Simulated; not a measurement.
Cu Kα1 powder pattern (kinematic, no thermal factors).
2θ (°) (relative intensity): 11.66 (100), 31.07 (26), 31.22 (1), 32.34 (1), 33.29 (13), 34.49 (1), 35.90 (53), 43.32 (58), 47.95 (7), 52.86 (4), 55.28 (20), 56.71 (11), 58.24 (6), 61.05 (4), 64.78 (3), 66.08 (2), 67.69 (8), 70.08 (4), 72.72 (12), 76.15 (11), 76.57 (1), 80.02 (1), 84.50 (2), 86.92 (9)

The pattern is computed from a structure relaxed with DFT PBE, scalar-relativistic, plane waves, PAW. No spin polarisation. Its elements are Mo, Se, W.

Question: Give the structure.

Answer: Mo₃WSe₈.
Space group P-6m2 (No. 187). a = 3.321 Å, b = 3.321 Å, c = 30.334 Å, α = 90.00°, β = 90.00°, γ = 120.00°
```json
{"atom": "Mo", "site": "1f", "symmetry": "-6m2", "x": "0.6667", "y": "0.3333", "z": "0.5000"}
{"atom": "Mo", "site": "2h", "symmetry": "3m.", "x": "0.3333", "y": "0.6667", "z": "0.7495"}
{"atom": "W", "site": "1e", "symmetry": "-6m2", "x": "0.6667", "y": "0.3333", "z": "0.0000"}
{"atom": "Se", "site": "2h", "symmetry": "3m.", "x": "0.3333", "y": "0.6667", "z": "0.0553"}
{"atom": "Se", "site": "2h", "symmetry": "3m.", "x": "0.3333", "y": "0.6667", "z": "0.5550"}
{"atom": "Se", "site": "2i", "symmetry": "3m.", "x": "0.6667", "y": "0.3333", "z": "0.8046"}
{"atom": "Se", "site": "2i", "symmetry": "3m.", "x": "0.6667", "y": "0.3333", "z": "0.3055"}
```

A pattern alone doesn't exclude other cells with like lines; this is the one computed.

It was reached by relaxing an invented guess, and it needn't be the stable form of this composition. No dispersion correction is applied, so the spacing between layers, chains or molecules is poorly fixed.

Wall times with 12 atoms in the input, where recorded: PBE single point, 3.6 min; PBE cell relaxation, 4.3 min. They ran on 4 threads of Intel Xeon at 2.5 GHz (Skylake/Cascade Lake). Launch command: `dft run input.yaml --threads 4 --pin off --max-ram 8192MiB --backend cpu --events-out ev --progress --plain --runs-dir out`. This isn't a like-for-like benchmark. The hosts were shared, and the program was a development build.
